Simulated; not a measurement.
input.yaml

```yaml
crystal:
  lattice:
    - [5.1378900149, 0.0, 0.0]
    - [-2.5689450074, 4.4495432748, 0.0]
    - [0.0, 0.0, 16.8367071397]
  atoms:
    - { symbol: Cs, position: [0.0, 1.0, 0.0] }
    - { symbol: Cs, position: [0.0, 1.0, 0.5] }
    - { symbol: Cs, position: [0.3333333333, 0.6666666667, 0.25] }
    - { symbol: Cs, position: [0.6666666667, 0.3333333333, 0.75] }
hamiltonian:
  xc: lda
  pseudopotentials:
    kind: paw
    paw:
      Cs: "pseudopotentials/Cs.paw"
basis:
  ecutwfc: 420
  fft_grid_basis: typed
kpoints:
  mp_grid: { grid: [8, 8, 3], shift: [0, 0, 0] }
magnetization:
  spin_polarized: false
scf:
  occupations: { method: fermi_dirac, width: 0.1 }
  lower_state_search: "off"
output:
  stress: true
```

and its output:

```
Warning: the record states the generating functional pbe (its physics header spells it `PBE`), which answers neither for hamiltonian.xc's functional nor for the lda family's — results may be inconsistent (PPs are generated against a specific XC)
Engine: dft, x86_64-unknown-linux-gnu
Pseudopotentials: kind: paw
Pseudopotential: Cs, paw, valence charge 9, recommended cutoff 420 eV (normal) 
Functional definition: SPW92
  exchange = slater_x
  correlation = pw_c
Crystal: 4 atoms, lattice volume = 384.908 Å³
Basis set: ecut = 420 eV, 7551 PW (Γ)
Bands: 22, of which v1, the nominal top of the filled ones, is band 18 counted from 1 (17 counted from 0)
Symmetry: 24 space group operations
Space group: P63/mmc (ITA 194), of the structure as read, at distance tolerance 7.3e-5 Å
k-points: 20 of 192
Non-local potential: Cs, projectors of the file, l = 0: 3, l = 1: 2, l = 2: 2, l = 3: 2
PAW form: soft (Blöchl's): semilocal exchange-correlation on the pseudo side does not see the compensation charge
PAW frozen core: Cs, regenerated for the run's functional, and the local potential with it (the file was generated under x = pbe(κ = 0.804, μ = 0.2195149727645171), c = pbe(β = 0.06672455060314922))
PAW one-centre angular grid: Cs, 194 points (default); XC on 64 Gauss nodes
Initial density: superposition of atomic densities (neutral atoms: chi_scale 0, normalization atom), corrected by the library's trained network
Initial wavefunctions: pseudopotential atomic-orbital guess
Functional: x = slater, c = lda
SCF iter   1: F=—  HF=-22019.550987 eV  |F-HF|=—  |Δ(HF+E_count)|=         —  Δρ=2.09e-3  dr2=1.07e-2  ethr=1.77e-3  ⟨swp⟩=6.9  Hψ=2178  notcnv=0
SCF iter   2: F=—  HF=-22019.546555 eV  |F-HF|=—  |Δ(HF+E_count)|=   4.43e-3  Δρ=1.15e-3  dr2=3.33e-3  ethr=2.98e-5  ⟨swp⟩=2.2  Hψ=961  notcnv=0
SCF iter   3: F=—  HF=-22019.546430 eV  |F-HF|=—  |Δ(HF+E_count)|=   1.26e-4  Δρ=1.82e-4  dr2=2.29e-4  ethr=9.25e-6  ⟨swp⟩=2.2  Hψ=787  notcnv=0
SCF iter   4: F=—  HF=-22019.546526 eV  |F-HF|=—  |Δ(HF+E_count)|=   9.61e-5  Δρ=7.08e-5  dr2=4.71e-5  ethr=6.37e-7  ⟨swp⟩=2.0  Hψ=522  notcnv=0
SCF iter   5: F=—  HF=-22019.546506 eV  |F-HF|=—  |Δ(HF+E_count)|=   1.94e-5  Δρ=2.84e-5  dr2=6.66e-6  ethr=1.31e-7  ⟨swp⟩=2.0  Hψ=497  notcnv=0
SCF iter   6: F=—  HF=-22019.546507 eV  |F-HF|=—  |Δ(HF+E_count)|=   8.67e-7  Δρ=5.17e-6  dr2=2.01e-7  ethr=1.85e-8  ⟨swp⟩=2.2  Hψ=630  notcnv=0
SCF iter   7: F=-22019.546507 eV  HF=-22019.546507 eV  |F-HF|=1.64e-9  |Δ(HF+E_count)|=   1.02e-7  Δρ=1.42e-6  dr2=2.04e-8  ethr=2.78e-10  ⟨swp⟩=4.8  Hψ=1695  notcnv=0
SCF 1 converged in 7 iterations: F = -22019.546507 eV  dr2 = 2.04e-8
SCF converged after 7 iterations
Free energy (F): -22019.546507 eV
Harris-Foulkes:  -22019.546507 eV  (|F-HF|=1.64e-9)
Internal energy: -22019.377696 eV  (E = F + TS)
E sigma→0 (E₀):  -22019.462102 eV
Entropy (-TS):   -0.168811 eV (-42.203 meV/atom)
Fermi energy:    2.800447 eV
--- Per-component energies (eV) ---
  E_band       = -344.212201
  E_kinetic    = 565.140268
  E_local      = -1449.449141  (includes V_loc(G=0)·N_el)
  E_nonlocal   = 131.101703
  E_hartree    = 500.826429
  E_xc         = -685.738217
  E_vxc        = -499.275951  (∫ρ·V_xc dr)
  E_paw        = -19612.066685  (= ΣΔE_a)
  E_vpaw       = -93.383583  (= ΣTr[D̂ρ^β])
  E_aug_tail   = -0.000005  (compensation charges beyond the density's cutoff)
  E_ewald      = -1470.274272
  E_core_change = 1.082225  (= ΣΔE_core)
  E_smearing   = -0.168811  (= −TS)
  E_closure    = 0.000000  (closes the sum)
  Σ components = -22019.546507   (vs F -22019.546507, Δ=0.00e0)
--- Stress (GPa, compression-positive) ---
        0.014000       0.000000       0.000000
        0.000000       0.014000       0.000000
        0.000000       0.000000      -0.018553
  P = ⅓ Tr σ = 0.0031 GPa (0.031 kbar)
```

Timing: the run behind this (4 atoms in its input) needed 5.7 s of wall time on 2 threads (processor not recorded). The program was a development build.
